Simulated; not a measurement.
**Hg2S: competing structures**

Theory: DFT PBE, scalar-relativistic, plane waves, PAW. Settings: cutoff 420 eV, Γ-centred meshes spaced at most about 0.3 Å⁻¹, and about 0.25 Å⁻¹ or finer for metals (2π included), Gaussian smearing. No spin polarisation.

Energies over the elements count from the elements' standard structures at the same level, with no fitted energy shifts. The references include crystalline Hg.

Temperature and zero-point effects are left out. Only the structures computed here compete, so a lower one can exist. No dispersion correction is applied, so the spacing and binding between layers, chains or molecules are poorly described (P4/mmm, I4/mmm), and this can change margins and order among such cells. Spin–orbit coupling, which can matter for Hg, is left out. Kohn–Sham gaps at this level usually fall short of measured ones. The missing spin–orbit coupling can work the other way here. The reference form of S is held partly by dispersion forces, which this level lacks.

Invented guesses were relaxed alike, and ends that match in structure were merged. ΔE counts from the first row. Coordination counts S atoms around Hg (those within 1.25 times the shortest such distance or 1.15 times the sum of covalent radii; the shortest distance is added where it is long for a bond). The ends were matched against large subsets of the Crystallography Open Database and the Materials Project, so a missing match doesn't prove that a structure is unreported.

```csv
#,reached from,type and space group,atoms,Å³/atom,coordination,ΔE (meV/atom),gap on mesh (eV),in databases
1,MgGa2 type (P6_3/mmc),P6_3/mmc (No. 194),6,23.6,Hg 3 from 2.8 Å,0,0.00,no match
2,random cell,P4/mmm (No. 123),3,50.7,Hg 2,99,0.00,no match
3,anti-CaC2 type (I4/mmm),I4/mmm (No. 139),3,34.3,Hg 1,125,0.09,no match
4,anti-beta-cristobalite type (Fd-3m),"anti-beta-cristobalite, Fd-3m (No. 227)",6,80.5,Hg 2,274,0.00,no match
```

The lowest: Space group P6_3/mmc (No. 194), hexagonal, a = 3.920 Å, c = 10.652 Å. Hg is surrounded by 3 S at 2.82 Å, 3 Hg at 3.00 Å and 1 Hg at 3.36 Å; S is surrounded by 6 Hg at 2.82 Å. Its energy over the elements is +0.06 eV/atom. The separate elements lie lower, so it is unstable against them. An observed structure of this formula, if there is one, may be missing.

```yaml
crystal:
  lattice:
    - [3.92001, 0.00000, 0.00000]
    - [-1.96001, 3.39483, 0.00000]
    - [0.00000, 0.00000, 10.65193]
  atoms:
    - { symbol: Hg, position: [0.33333, 0.66667, 0.40778] }
    - { symbol: Hg, position: [0.66667, 0.33333, 0.90778] }
    - { symbol: Hg, position: [0.33333, 0.66667, 0.09222] }
    - { symbol: Hg, position: [0.66667, 0.33333, 0.59222] }
    - { symbol: S, position: [0.00000, 0.00000, 0.25000] }
    - { symbol: S, position: [0.00000, 0.00000, 0.75000] }
```

The second: Space group P4/mmm (No. 123), tetragonal, a = 5.263 Å, c = 5.488 Å. Hg is surrounded by 2 S at 2.63 Å; S is surrounded by 4 Hg at 2.63 Å. Counting S atoms around Hg, the first has Hg 3 from 2.8 Å and the second has Hg 2. Cells relaxed within their symmetry can be saddle points. Some structure types and database cells were kept out of the candidates from the start, so a known form may be missing.
